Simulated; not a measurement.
All numbers below come from DFT PBE, scalar-relativistic, plane waves, PAW. Settings: cutoff 420 eV, Γ-centred meshes spaced at most about 0.3 Å⁻¹, and about 0.25 Å⁻¹ or finer for metals (2π included), Gaussian smearing. No spin polarisation.

Each guess is relaxed in cell and atoms at zero pressure, on a coarse mesh first where it starts far from rest and then on a converged one. The steps can't lower the symmetry of the start, but it can rise. Energies are static (0 K, no zero-point motion).

Two unrelaxed guesses for GaCu₃Au:

A.

Space group Pm-3m (No. 221). a = 4.240 Å, b = 4.240 Å, c = 4.240 Å, α = 90.00°, β = 90.00°, γ = 90.00°
```csv
atom,site,symmetry,x,y,z
Ga,1a,m-3m,0.0000,0.0000,0.0000
Cu,3c,4/mm.m,0.0000,0.5000,0.5000
Au,1b,m-3m,0.5000,0.5000,0.5000
```

B.

Space group P4/mmm (No. 123). a = 3.925 Å, b = 3.925 Å, c = 4.083 Å, α = 90.00°, β = 90.00°, γ = 90.00°
```tsv
atom	site	symmetry	x	y	z
Ga	1a	4/mmm	0.0000	0.0000	0.0000
Cu	1b	4/mmm	0.0000	0.0000	0.5000
Cu	2f	mmm.	0.5000	0.0000	0.0000
Au	1d	4/mmm	0.5000	0.5000	0.5000
```

Question: Do they relax into the same structure? If not, which is lower?

Answer: No. B ends lower, by 105 meV/atom. A: Pm-3m at 15.2 Å³/atom → Pm-3m (antiperovskite type) at 22.1 Å³/atom; B: P4/mmm at 12.6 Å³/atom → Pm-3m (antiperovskite type) at 17.6 Å³/atom. Counting all near atoms (those within 1.25 times the shortest distance at each site; a plus sign parts nearer from farther groups), the end of A has Ga 12+8, Cu 2, Au 6 and the end of B has Ga 6, Cu 2, Au 12+8. End of A. Conventional cell: a = 4.800 Å. Ga has 12 Cu at 3.39 Å; Cu is surrounded by 2 Au at 2.40 Å, 4 Ga at 3.39 Å and 8 Cu at 3.39 Å; Au has 6 Cu at 2.40 Å. End of B. Conventional cell: a = 4.445 Å. Ga has 6 Cu at 2.22 Å; Cu has 2 Ga at 2.22 Å, 4 Au at 3.14 Å and 8 Cu at 3.14 Å; Au has 12 Cu at 3.14 Å.

Ends held by symmetry can be saddle points. Neither end is the lowest form computed: that has space group Cmmm (No. 65) and lies 174 meV/atom below the better end. Even the lowest of the cells shown lies +0.62 eV/atom against the elements. These runs have no spin–orbit coupling, which can matter for Au. Some types were kept out of the candidates beforehand, so the set may lack a known form.
